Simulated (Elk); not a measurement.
**Band table of a virtual crystal with nuclear charges 49.46**

```
cell (Å)
  -1.8274 1.8274 1.8274
  1.8274 -1.8274 1.8274
  1.8274 1.8274 -1.8274
atom  nuclear charge  fractional position
  1  49.46  0.0000 0.0000 0.0000
```

This is a prototype cell at a chosen volume, and whether it is the ground state is a separate question.

All numbers are PBE results (scalar-relativistic) from Elk 11.2.3 (with local patches), with a Γ-centred 15×15×15 k mesh, Fermi–Dirac smearing of 0.082 eV, R·Kmax = 7.5, lmax = 8, sphere radii Z=49.46 2.60 bohr, no spin polarisation. Methods: all-electron APW+lo with Dirac cores.

Fractional nuclear charges stand for the mean of neighbouring elements (virtual-crystal approximation).

Spin–orbit coupling is left out of the bands (the Dirac cores keep it), which matters for the heavy atoms. Elk's basis wasn't converged run by run.

Path points, in fractions of the reciprocal vectors: Γ (0.000, 0.000, 0.000), H (0.500, -0.500, 0.500), N (0.000, 0.000, 0.500), P (0.250, 0.250, 0.250). The distance column jumps between branches of the path. Levels in eV from the Fermi level; bands 4 to 14, counted from the lowest band of the run. The gap is zero.

```
# k(1/Å) point b4 b5 b6 b7 b8 b9 b10 b11 b12 b13 b14
0.000 Γ -17.86 -17.86 -17.86 -17.60 -17.60 -10.97 10.56 10.56 10.56 13.32 13.32
0.172 - -17.85 -17.85 -17.85 -17.59 -17.59 -10.85 9.78 9.87 9.87 12.11 12.92
0.344 - -17.83 -17.83 -17.82 -17.62 -17.59 -10.49 8.24 8.35 8.35 10.49 13.09
0.516 - -17.80 -17.80 -17.76 -17.65 -17.59 -9.88 6.64 6.70 6.70 9.04 13.73
0.688 - -17.76 -17.76 -17.71 -17.70 -17.62 -9.02 5.14 5.14 5.21 7.80 14.69
0.860 - -17.75 -17.70 -17.70 -17.66 -17.65 -7.91 3.75 3.75 4.01 6.77 15.91
1.031 - -17.81 -17.72 -17.64 -17.64 -17.60 -6.58 2.56 2.56 3.06 5.95 13.20
1.203 - -17.85 -17.80 -17.57 -17.57 -17.55 -5.02 1.60 1.60 2.32 5.32 10.22
1.375 - -17.90 -17.87 -17.52 -17.52 -17.51 -3.30 0.89 0.89 1.74 4.88 7.56
1.547 - -17.92 -17.91 -17.48 -17.48 -17.48 -1.50 0.46 0.46 1.17 4.62 5.44
1.719 H -17.93 -17.93 -17.47 -17.47 -17.47 -0.03 0.31 0.31 0.31 4.54 4.54
1.893 - -17.92 -17.92 -17.49 -17.48 -17.47 -1.25 -0.19 0.46 1.55 4.87 5.23
2.066 - -17.89 -17.87 -17.57 -17.52 -17.46 -2.47 -1.19 0.90 2.71 5.98 6.79
2.240 - -17.85 -17.80 -17.66 -17.57 -17.45 -3.47 -2.21 1.60 3.58 7.81 8.77
2.414 - -17.83 -17.77 -17.73 -17.61 -17.45 -4.24 -3.07 2.52 4.40 10.03 11.02
2.587 - -17.87 -17.84 -17.67 -17.63 -17.44 -4.78 -3.73 3.59 5.30 11.47 11.81
2.761 - -17.93 -17.86 -17.62 -17.61 -17.43 -5.10 -4.14 4.63 6.24 10.22 10.40
2.935 N -17.95 -17.87 -17.61 -17.59 -17.43 -5.20 -4.28 5.16 6.78 9.52 9.67
3.108 - -17.94 -17.86 -17.61 -17.59 -17.45 -6.45 -2.78 5.32 6.91 9.60 9.73
3.282 - -17.94 -17.84 -17.62 -17.60 -17.51 -7.83 -0.69 5.80 7.28 9.85 9.93
3.456 - -17.92 -17.83 -17.63 -17.60 -17.60 -8.97 1.64 6.56 7.87 10.26 10.27
3.629 - -17.89 -17.83 -17.69 -17.62 -17.60 -9.85 4.15 7.58 8.66 10.76 10.86
3.803 - -17.87 -17.84 -17.78 -17.61 -17.59 -10.48 6.79 8.76 9.54 11.41 11.64
3.977 - -17.86 -17.85 -17.83 -17.59 -17.59 -10.85 9.30 9.94 10.28 12.26 12.58
4.150 Γ -17.86 -17.86 -17.86 -17.60 -17.60 -10.97 10.56 10.56 10.56 13.32 13.32
4.326 - -17.85 -17.85 -17.83 -17.59 -17.59 -10.85 9.33 10.02 10.02 12.46 12.46
4.501 - -17.86 -17.86 -17.77 -17.60 -17.60 -10.47 7.16 8.39 8.39 12.49 12.49
4.676 - -17.87 -17.87 -17.69 -17.61 -17.61 -9.83 4.97 6.52 6.52 13.21 13.21
4.851 - -17.87 -17.87 -17.61 -17.61 -17.61 -8.93 2.96 4.75 4.75 14.28 14.28
5.026 - -17.87 -17.87 -17.61 -17.61 -17.57 -7.78 1.21 3.14 3.14 15.65 15.65
5.201 - -17.85 -17.85 -17.60 -17.60 -17.57 -6.39 -0.22 1.73 1.73 17.24 17.24
5.376 - -17.82 -17.82 -17.63 -17.60 -17.60 -4.85 -1.25 0.52 0.52 19.00 19.00
5.552 - -17.78 -17.78 -17.71 -17.60 -17.60 -3.64 -1.43 -0.47 -0.47 20.71 20.71
5.639 P -17.75 -17.75 -17.75 -17.60 -17.60 -3.50 -0.88 -0.88 -0.88 21.16 21.16
5.727 - -17.80 -17.73 -17.73 -17.60 -17.60 -3.57 -1.22 -1.22 0.00 20.29 20.29
5.902 - -17.87 -17.69 -17.69 -17.59 -17.59 -3.80 -1.73 -1.73 2.17 17.41 17.41
6.077 - -17.90 -17.69 -17.69 -17.58 -17.58 -3.90 -1.98 -1.98 4.57 14.61 14.68
6.252 - -17.88 -17.72 -17.72 -17.54 -17.54 -3.80 -1.98 -1.98 6.88 12.17 12.21
6.427 - -17.80 -17.77 -17.77 -17.52 -17.52 -3.51 -1.72 -1.72 7.42 9.97 9.97
6.603 - -17.83 -17.83 -17.70 -17.50 -17.50 -2.98 -1.25 -1.25 5.64 8.00 8.00
6.778 - -17.88 -17.88 -17.58 -17.48 -17.48 -2.21 -0.63 -0.63 3.60 6.31 6.31
6.953 - -17.92 -17.92 -17.50 -17.47 -17.47 -1.19 0.01 0.01 1.75 5.05 5.05
7.128 H -17.93 -17.93 -17.47 -17.47 -17.47 -0.03 0.31 0.31 0.31 4.54 4.54
8.617 P -17.75 -17.75 -17.75 -17.60 -17.60 -3.50 -0.88 -0.88 -0.88 21.16 21.16
8.703 - -17.79 -17.76 -17.71 -17.60 -17.60 -3.59 -1.49 -0.72 -0.21 20.35 20.52
8.875 - -17.86 -17.78 -17.63 -17.60 -17.60 -4.09 -2.56 0.27 1.27 17.41 17.45
9.047 - -17.90 -17.81 -17.60 -17.60 -17.53 -4.62 -3.39 1.73 2.93 14.56 14.57
9.219 - -17.93 -17.85 -17.61 -17.60 -17.47 -4.99 -3.95 3.41 4.71 11.95 12.02
9.391 - -17.95 -17.87 -17.61 -17.59 -17.43 -5.18 -4.24 4.88 6.40 9.95 10.00
9.476 N -17.95 -17.87 -17.61 -17.59 -17.43 -5.20 -4.28 5.16 6.78 9.52 9.67
```

Cost: the Elk run behind this took 23 s of wall time on one thread of Arm Neoverse N1. Launch command: `OMP_NUM_THREADS=1 elk`. The host was shared, so the time is rough.
